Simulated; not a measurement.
## Structure relaxation of PW3

These are results of an electronic-structure code, DFT PBE, scalar-relativistic, plane waves, PAW, not measurements. Cutoff 420 eV, Γ-centred k mesh, Gaussian smearing, no spin polarisation in the final step.

PW3 was placed on the sites of a reported K3N cell (P6_3/mcm, No. 193), with P in place of N, W in place of K, at a guessed volume.

```
P W
1.0
     5.46946    0.00000    0.00000
    -2.73473    4.73669    0.00000
     0.00000    0.00000    5.32497
P W
2 6
Direct
  0.00000 0.00000 0.00000
  0.00000 0.00000 0.50000
  0.26000 0.00000 0.25000
  0.26000 0.26000 0.75000
  0.00000 0.26000 0.25000
  0.74000 0.00000 0.75000
  0.74000 0.74000 0.25000
  0.00000 0.74000 0.75000
```

Cell and atoms relax at zero pressure; the relaxation can't lower the symmetry of the start. After a coarse first stage the cell is made exact in the group found at 0.06 Å.

Energies over the elements count from the elements' standard structures at the same level, with no empirical corrections.

(1) What does it relax into?

(2) What are its volume, energy, density and gap?

## Answers

(1) It keeps P6_3/mcm (No. 193), but not the shape of the type it started on. Conventional cell: a = 5.454 Å, c = 4.850 Å. P is coordinated by 2 P at 2.43 Å and 6 W at 2.43 Å; around W lie 2 P at 2.43 Å and 2 W at 2.72 Å (next W at 2.93 Å).

```
P W
1.0
     5.45357    0.00000    0.00000
    -2.72679    4.72293    0.00000
     0.00000    0.00000    4.85032
P W
2 6
Direct
  0.00000 0.00000 0.00000
  0.00000 0.00000 0.50000
  0.38676 0.00000 0.25000
  0.38676 0.38676 0.75000
  0.00000 0.38676 0.25000
  0.61324 0.00000 0.75000
  0.61324 0.61324 0.25000
  0.00000 0.61324 0.75000
```

(2) The volume per atom is 15.62 Å³. The density is 15.48 g/cm³, the energy over the elements is 0.52 eV/atom and the gap on the 9×9×8 mesh is 0 eV (a metal).

The final run used a 9×9×8 mesh on its 8-atom cell and 0.10 eV smearing. The k mesh leaves about 4 meV/atom of noise in metals. Spin–orbit coupling is left out. A structure relaxed within its symmetry needn't be a true minimum. The steps took of the order of 2.2 core-minutes in all.